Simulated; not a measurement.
Mixing energy, order and entropy in SiSnGe

Theory: DFT PBE, scalar-relativistic, plane waves, PAW.

Cutoff 420 eV; k points 5×5×4 on the computed 24-atom cell (Γ-centred); Gaussian smearing, width 0.10 eV; no spin polarisation.

Cells of 24 atoms on a diamond lattice, 8 Ge, 8 Si, 8 Sn, each occupation relaxed without symmetry on a coarser mesh and computed once more. α is the first-shell Warren–Cowley parameter of unlike pairs (negative: unlike neighbours in excess, 0: random), given as its mean and root mean square over the pairs, since a mean near 0 can hide order that cancels. ΔH counts from the elements in their standard crystals.

```
cell mean α  rms α  ΔH (meV/atom) V (Å³/atom) rms shift from sites (Å)
   1   -0.03   0.03             97        26.42                      0.17
   2   -0.25   0.31            106        26.49                      0.13
   3    0.25   0.25            121        26.46                      0.19
```

Q: Weigh the mixing energy against the ideal entropy.

A: Ideal mixing gives S = −k_B Σ x ln x = 1.099 k_B per atom (9.1 J/(mol K)), worth 95 meV/atom at 1000 K. The cell nearest to random, 1, has ΔH = 97 meV/atom. Against the pure elements it breaks even at T = ΔH/S = 1020 K; above that the solution beats the pure elements, but parting into two partly mixed solutions pays up to a higher temperature (2ΔH/k_B, 1.4 times as high, for a regular binary solution at equal shares), and compounds may beat both. ΔH includes the cost of putting the elements on this lattice where they prefer another, and what the coarser relaxation leaves, which can only raise it; vibrational entropy is left out. An error of 8 meV/atom in ΔH, as mesh and relaxation can leave, moves such a temperature by 80 K, and the spread of these cells, 24 meV/atom, by 260 K.

The final mesh leaves forces up to 0.13 eV/Å and stresses up to 0.2 GPa.

Cost: 6 runs of about 85 core-minutes in all (earlier runs that led there not counted), on Arm Neoverse V2 (shared hosts).